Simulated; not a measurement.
A free-standing buckled honeycomb monolayer of AsBi, relaxed with r2SCAN in a PAW code. In-plane lattice: a = 3.969 Å, b = 3.969 Å, γ = 120.0°; thickness between the outer nuclei 1.53 Å. As is surrounded by 3 Bi at 2.75 Å; Bi is surrounded by 3 As at 2.75 Å.

The axes x, y and z are those of this cell:
```xyz
2
Lattice="3.9686 0.0000 0.0000 -1.9843 3.4369 0.0000 0.0000 0.0000 26.7185" Properties=species:S:1:pos:R:3 pbc="T T F"
As    0.0000    2.2913    8.4653
Bi    1.9843    1.1456    9.9939
```
Two periodic directions, a and b.

Unstrained: With HSE06 the gap is 1.704 eV and direct, at Γ. Meshes: HSE06 6×6×1. Strains are changes of length per length, and xy shears are angles. After each strain the atoms were relaxed again with r2SCAN within the symmetry that the strain leaves, so tilts or polar shifts that break it weren't tested; points keep the names that they have in the unstrained zone. These are computed values for a spin-unpolarised cell that may be hypothetical; none is a measurement.

**Question.** Apply uniaxial +2.0 % along x, other directions held. How far does the gap move, against the unstrained cell?

**Answer.** HSE06: the gap goes from 1.704 to 1.575 eV (-0.129 eV); with HSE06 the top three valence levels at Γ, grouped 2+1 from the top over 555 meV, become 1+1+1 over 446 meV.

**Question.** Estimate what in-plane biaxial -4.0 % does to the gap.

**Answer.** HSE06: the gap goes from 1.704 to 1.397 eV (-0.307 eV); it turns from direct (Γ) to indirect (Γ → Γ–M (0.62)); with HSE06 the top three valence levels at Γ, grouped 2+1 from the top over 555 meV, become 2+1 over 1424 meV.

**Question.** Estimate what in-plane biaxial -1.5 % does to the gap.

**Answer.** HSE06: the gap goes from 1.704 to 1.723 eV (+0.019 eV); it turns from direct (Γ) to indirect (Γ → Γ–M (0.67)); with HSE06 the top three valence levels at Γ, grouped 2+1 from the top over 555 meV, become 2+1 over 863 meV.

**Question.** Estimate what xy shear, engineering strain (angle) +2.0 % does to the gap.

**Answer.** HSE06: the gap goes from 1.704 to 1.620 eV (-0.084 eV); with HSE06 the top three valence levels at Γ, grouped 2+1 from the top over 555 meV, become 1+1+1 over 636 meV.

Spin-orbit coupling is left out; in compounds of Pb, Bi, Tl or Hg it can lower a gap by up to about 1 eV, split its edges or invert the bands.

Where an edge lies off the special points, it is a point of the mesh or the k point where a search put PBE's edge or least direct gap, reused for the other functionals, whose own edges may lie a little apart.

The meshes of the hybrids are coarse, so their gaps aren't converged to the digits shown.

The splittings at Γ are without spin-orbit coupling, which exceeds them in such compounds, regroups them and changes the shifts of the gap.

Run times: 5 timed runs behind this (HSE06 single point; inputs of 2 atoms) took 1.8 to 3.8 min of wall time each (median 1.9 min), on 4 threads of Arm Neoverse V1. Launch command: `dft run input.yaml --threads 4 --pin off --max-ram 5529MiB --backend cpu --events-out ev --progress --plain --runs-dir out`. The hosts were shared with other jobs. The program was a development build.
